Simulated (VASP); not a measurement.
Write the native input for VASP 6.6.1 that does the following.

- Task: single point
- Functional: LDA
- Potentials or basis: VASP PAW LDA potentials, release 64 (Ga_d, P)
- Cutoff: 520 eV
- k mesh: 5 × 5 × 3
- Occupations: methfessel-paxton, width 0.115 eV
- Spin: no spin polarisation
- Dipole correction: no
- Further INCAR settings: ALGO = Normal; EDIFF = 1e-06; NBANDS = 26

The structure of GaP lies in POSCAR:

```
GaP
1.0
    1.7775245300      3.0787628100      0.0000000000
   -1.7775245300      3.0787628100      0.0000000000
    0.0000000000      0.0000000000      5.7752780000
Ga P
2 2
Direct
    0.3432454983      0.3291866206      0.0024727814
    0.6912729625      0.6497663623      0.5069226105
    0.3406163165      0.3150701149      0.3864851181
    0.6666085161      0.6847174082      0.8799709728
```

The cell was built by a generator and needn't be a form met in nature.

The input as run:

INCAR

```
ALGO     = Normal         # electronic algorithm
EDIFF    = 1E-6           # SCF threshold, eV
ENCUT    = 520            # plane-wave cutoff, eV
ISIF     = 2              # what is computed and relaxed
ISMEAR   = 1              # smearing method
LASPH    = True           # aspherical terms in the spheres
LCHARG   = False          # write CHGCAR
LREAL    = False          # projectors in reciprocal space
LWAVE    = False          # write WAVECAR
NBANDS   = 26             # bands
NELM     = 100            # most SCF steps
PREC     = Accurate       # precision mode
SIGMA    = 0.115          # smearing width, eV
```

KPOINTS

```
k-points
0
Gamma
  5 5 3
```

Potentials or basis: VASP PAW LDA potentials, release 64 (Ga_d, P).

Launch:

```bash
$ cat potpaw_LDA.64/Ga_d/POTCAR potpaw_LDA.64/P/POTCAR > POTCAR
$ mpirun -np 1 vasp_std > vasp.out
```

It gave:

```yaml
Pressure: 31.7 GPa
Largest_force: 1.544 eV/Å
Band_gap_on_the_k_mesh: 0.83 eV, indirect (least direct gap 1.62 eV)
```

Caveat: the pressure on the cell as given is tens of GPa; an odd mesh through Γ misses points on the zone boundary, where band edges often lie; forces of over 1 eV/Å show positions far from the minimum, so gaps and moduli don't describe the material at rest.

Wall time 46 s on 1 thread of Intel(R) Xeon(R) Platinum 8488C (Sapphire Rapids), with other jobs on the host, peak memory 0.18 GiB.
